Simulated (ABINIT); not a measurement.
# TePd (F-43m) in ABINIT: settings compared

The runs below take TePd through single point, with PBEsol, LDA-PZ.

All numbers are computed with ABINIT 10.8.3 (patched build); they aren't measurements. Logs are shortened: lines on timing, memory, paths and dates and some standing lists are left out, and cuts for length are marked. The log counts tension as positive stress, the text compression.

## (1) The structure

Symmetry: F-43m, No. 216, cubic system. Conventional cell: a = 6.621 Å, b = 6.621 Å, c = 6.621 Å, α = 90.00°, β = 90.00°, γ = 90.00°. Pd (site symmetry -43m) is surrounded by 4 Te at 2.87 Å. Around Te (site symmetry -43m) lie 4 Pd at 2.87 Å.

Measurements of this composition are mostly on another form, of space group No. 194.

## (2) Single point, PBEsol

File run.abi:

```
pp_dirpath "./"
pseudos "Pd.GGA_PBE-dft.xml, Te.GGA_PBE-dft.xml"

acell 3*1.0
rprim
     0.0000000000     6.2561253429     6.2561253429
     6.2561253429     0.0000000000     6.2561253429
     6.2561253429     6.2561253429     0.0000000000
ntypat 2
znucl 46 52
natom 2
typat 1 2
xred
     0.0000000000     0.0000000000     0.0000000000
     0.2500000000     0.2500000000     0.2500000000

ecut 380.959407 eV
pawecutdg 28.0
pawxcdev 0

kptopt 1
ngkpt 5 5 5
nshiftk 1
shiftk 0.0 0.0 0.0

ixc -116133

nband 21
occopt 3
tsmear 0.05 eV

nstep 100
tolvrs 1.0e-9

iomode 3
prtwf 0
prteig 0
prtebands 0
enunit 1
prtden 1
prtvha 1
prtvclmb 1
prtpot 1
```

Potentials or basis: unnamed-code PAW PBE default generated set, frozen core.

Started as:

```
$ abinit run.abi > log 2>&1
```

run.abo:

```text
[... set-up lines left out ...]
 ETOT  1  -224.94927586672    -2.249E+02 1.032E+00 4.446E+01
 ETOT  2  -225.83965627770    -8.904E-01 2.118E-02 7.941E+01
 ETOT  3  -225.54687393888     2.928E-01 9.563E-03 1.017E+01
 ETOT  4  -225.51583450599     3.104E-02 5.926E-03 1.615E-01
 ETOT  5  -225.51609054045    -2.560E-04 9.816E-04 4.288E-02
 ETOT  6  -225.51600390750     8.663E-05 4.870E-04 2.905E-03
 ETOT  7  -225.51599952850     4.379E-06 7.086E-05 2.188E-04
 ETOT  8  -225.51599919446     3.340E-07 3.163E-05 3.076E-06
 ETOT  9  -225.51599927542    -8.096E-08 8.946E-06 5.419E-06
 ETOT 10  -225.51599929463    -1.921E-08 3.730E-06 1.867E-07
 ETOT 11  -225.51599929531    -6.816E-10 2.601E-06 5.563E-08
 ETOT 12  -225.51599929783    -2.518E-09 6.051E-07 8.754E-10

 At SCF step   12       nres2   =  8.75E-10 < tolvrs=  1.00E-09 =>converged.

 Cartesian components of stress tensor (hartree/bohr^3)
  sigma(1 1)=  3.80856912E-04  sigma(3 2)=  0.00000000E+00
  sigma(2 2)=  3.80856912E-04  sigma(3 1)=  0.00000000E+00
  sigma(3 3)=  3.80856912E-04  sigma(2 1)=  0.00000000E+00

--- !ResultsGS
iteration_state: {dtset: 1, }
comment   : Summary of ground state results
lattice_vectors:
- [  0.0000000,   6.2561253,   6.2561253, ]
- [  6.2561253,   0.0000000,   6.2561253, ]
- [  6.2561253,   6.2561253,   0.0000000, ]
lattice_lengths: [   8.84750,    8.84750,    8.84750, ]
lattice_angles: [ 60.000,  60.000,  60.000, ] # degrees, (23, 13, 12)
lattice_volume:   4.8971828E+02
convergence: {deltae: -2.518E-09, res2:  8.754E-10, residm:  6.051E-07, diffor: null, }
etotal    :  -2.25515999E+02
entropy   :   0.00000000E+00
fermie    :  -5.57078501E-03
cartesian_stress_tensor: # hartree/bohr^3
- [  3.80856912E-04,   0.00000000E+00,   0.00000000E+00, ]
- [  0.00000000E+00,   3.80856912E-04,   0.00000000E+00, ]
- [  0.00000000E+00,   0.00000000E+00,   3.80856912E-04, ]
pressure_GPa:  -1.1205E+01
xred      :
- [  0.0000E+00,   0.0000E+00,   0.0000E+00, Pd]
- [  2.5000E-01,   2.5000E-01,   2.5000E-01, Te]
cartesian_forces: # hartree/bohr
- [  1.75162308E-46,  -6.72502217E-31,   1.34500443E-30, ]
- [  0.00000000E+00,   6.72502217E-31,  -1.34500443E-30, ]
force_length_stats: {min:   1.50376067E-30, max:   1.50376067E-30, mean:   1.50376067E-30, }
...

 Integrated electronic density in atomic spheres:
 ------------------------------------------------
 Atom  Sphere_radius  Integrated_density
    1        2.63806         16.94734044
    2        2.63806         13.87621035

================================================================================

 ----iterations are completed or convergence reached----

 Mean square residual over all n,k,spin=   85.352E-10; max=  60.512E-08
 reduced coordinates (array xred) for    2 atoms
       0.000000000000      0.000000000000      0.000000000000
       0.250000000000      0.250000000000      0.250000000000
 rms dE/dt=  1.2853E-29; max dE/dt=  1.6829E-29; dE/dt below (all hartree)
    1      -0.000000000000     -0.000000000000      0.000000000000
    2      -0.000000000000      0.000000000000      0.000000000000

 cartesian coordinates (angstrom) at end:
    1      0.00000000000000     0.00000000000000     0.00000000000000
    2      1.65529947888472     1.65529947888472     1.65529947888472

 cartesian forces (hartree/bohr) at end:
    1      0.00000000000000    -0.00000000000000     0.00000000000000
    2      0.00000000000000     0.00000000000000    -0.00000000000000
 frms,max,avg= 8.6819663E-31 1.3450044E-30   0.000E+00  0.000E+00  0.000E+00 h/b

 cartesian forces (eV/Angstrom) at end:
    1      0.00000000000000    -0.00000000000000     0.00000000000000
    2      0.00000000000000     0.00000000000000    -0.00000000000000
 frms,max,avg= 4.4644466E-29 6.9162909E-29   0.000E+00  0.000E+00  0.000E+00 e/A
 length scales=  1.000000000000  1.000000000000  1.000000000000 bohr
              =  0.529177210544  0.529177210544  0.529177210544 angstroms
 Fermi (or HOMO) energy (eV) =  -0.15159   Average Vxc (eV)=  -8.52236
 Eigenvalues (   eV  ) for nkpt=  10  k points:
 kpt#   1, nband= 21, wtk=  0.00800, kpt=  0.0000  0.0000  0.0000 (reduced coord)
 -83.75640  -49.51609  -49.51609  -49.51609  -36.79593  -36.79593  -36.79593  -36.79339
 -36.79339  -11.08622   -3.22085   -3.22085   -3.22085   -1.92716   -1.92716    1.17965
   1.17965    1.17965    1.72983    5.74332    5.74332
 prteigrs : prtvol=0 or 1, do not print more k-points.

--- !EnergyTerms
iteration_state     : {dtset: 1, }
comment             : Components of total free energy in Hartree
kinetic             :  2.53001062365399E+01
hartree             :  8.08696374068101E+01
xc                  : -1.05167138701901E+01
Ewald energy        : -1.24723169320140E+02
psp_core            :  7.63634785001655E+00
local_psp           : -1.78630239630569E+02
PAW spherical_terms : -2.54509243831347E+01
internal            : -2.25514955710667E+02
'-kT*entropy'       : -1.03765255005048E-03
total_energy        : -2.25515993363217E+02
total_energy_eV     : -6.13660280005259E+03
...

--- !EnergyTermsDC
iteration_state     : {dtset: 1, }
comment             : '"Double-counting" decomposition of free energy'
band_energy         : -3.25016828874448E+01
Ewald energy        : -1.24723169320140E+02
psp_core            :  7.63634785001655E+00
xc_dc               : -8.00366462814787E+01
PAW spherical_terms :  4.11018899377096E+00
internal            : -2.25514961645276E+02
'-kT*entropy'       : -1.03765255005048E-03
total_energy_dc     : -2.25515999297826E+02
total_energy_dc_eV  : -6.13660296154153E+03
...

--- !EnergyTermsWithPAWCore
iteration_state     : {dtset: 1, }
comment             : 'Components of total free energy, including PAW core contributions'
Total energy        : -1.14785005676524E+04
Total energy DC     : -1.14785005735870E+04
Total energy (eV)   : -3.12345912471102E+05
Total energy DC (eV): -3.12345912632590E+05
...

 Cartesian components of stress tensor (hartree/bohr^3)
  sigma(1 1)=  3.80856912E-04  sigma(3 2)=  0.00000000E+00
  sigma(2 2)=  3.80856912E-04  sigma(3 1)=  0.00000000E+00
  sigma(3 3)=  3.80856912E-04  sigma(2 1)=  0.00000000E+00

-Cartesian components of stress tensor (GPa)         [Pressure= -1.1205E+01 GPa]
- sigma(1 1)=  1.12051972E+01  sigma(3 2)=  0.00000000E+00
- sigma(2 2)=  1.12051972E+01  sigma(3 1)=  0.00000000E+00
- sigma(3 3)=  1.12051972E+01  sigma(2 1)=  0.00000000E+00

== END DATASET(S) ==============================================================
================================================================================

 -outvars: echo values of variables after computation  --------
            acell      1.0000000000E+00  1.0000000000E+00  1.0000000000E+00 Bohr
           etotal     -2.2551599930E+02
            fcart      1.7516230804E-46 -6.7250221672E-31  1.3450044334E-30
                       0.0000000000E+00  6.7250221672E-31 -1.3450044334E-30
            rprim      0.0000000000E+00  6.2561253429E+00  6.2561253429E+00
                       6.2561253429E+00  0.0000000000E+00  6.2561253429E+00
                       6.2561253429E+00  6.2561253429E+00  0.0000000000E+00
           strten      3.8085691156E-04  3.8085691156E-04  3.8085691156E-04
                       0.0000000000E+00  0.0000000000E+00  0.0000000000E+00
           xangst      0.0000000000E+00  0.0000000000E+00  0.0000000000E+00
                       1.6552994789E+00  1.6552994789E+00  1.6552994789E+00
             xred      0.0000000000E+00  0.0000000000E+00  0.0000000000E+00
                       2.5000000000E-01  2.5000000000E-01  2.5000000000E-01
 Calculation completed.
```

Wall time 32 s (1 thread of Intel Xeon 6975P-C (Granite Rapids), shared host); peak memory 0.25 GiB.

What came out:

```yaml
Free_energy: -6136.6030 eV
Pressure: -11.2 GPa
Band_gap_on_the_k_mesh: none (metal or under the smearing width)
Valence_electrons_inside_the_program's_atomic_spheres: Pd 16.95; Te 13.88
```

Caveat: the PAW data sets were made with another functional, which shifts forces and pressure a little. The run has no spin-orbit coupling, so splittings on Te are missing.

## (3) Single point, LDA-PZ

File run.abi:

```
# Pseudopotentials
pp_dirpath "./"
pseudos "Pd_sc.hgh, Te.hgh"

# Structure
acell 8.8474973078 8.8474973078 8.8474973078
rprim
     0.0000000000     0.7071067812     0.7071067812
     0.7071067812     0.0000000000     0.7071067812
     0.7071067812     0.7071067812     0.0000000000
ntypat 2
znucl 46 52
natom 2
typat 1 2
xred
     0.0000000000     0.0000000000     0.0000000000
     0.2500000000     0.2500000000     0.2500000000

# Plane-wave basis
ecut 53.0

# k points
kptopt 1
ngkpt 5 5 5
nshiftk 1
shiftk 0.0 0.0 0.0

# Exchange and correlation
ixc 2

# Bands and occupations
nband 16
occopt 3
tsmear 0.00183747

# SCF cycle
nstep 100
tolvrs 1.0e-10

# Output
iomode 3
prtwf 0
prtden 0
prteig 0
prtebands 0
```

Potentials or basis: HGH LDA semicore.

Started as:

```
$ abinit run.abi > log 2>&1
```

Wall time 73 s (1 thread of Intel Xeon Platinum 8488C (Sapphire Rapids), shared host); peak memory 0.12 GiB.

Results (log left out):

```
Free energy                                           : -3679.4170 eV
Band gap on the k mesh                                : none (metal or under the smearing width)
Valence electrons inside the program's atomic spheres : Pd 15.21; Te 2.06
```

Levels at points of the mesh, in eV from the Fermi level:
| k point | band 9 | band 10 | band 11 | band 12 | band 13 | band 14 |
| --- | --- | --- | --- | --- | --- | --- |
| (0.00, 0.00, 0.00) | -1.77 | -1.77 | 1.34 | 1.34 | 1.34 | 1.79 |

Caveat: the cutoff is too short for stress, so the log's stress isn't used; HGH potentials are hard and often keep d shells in the core, so these values are rough.
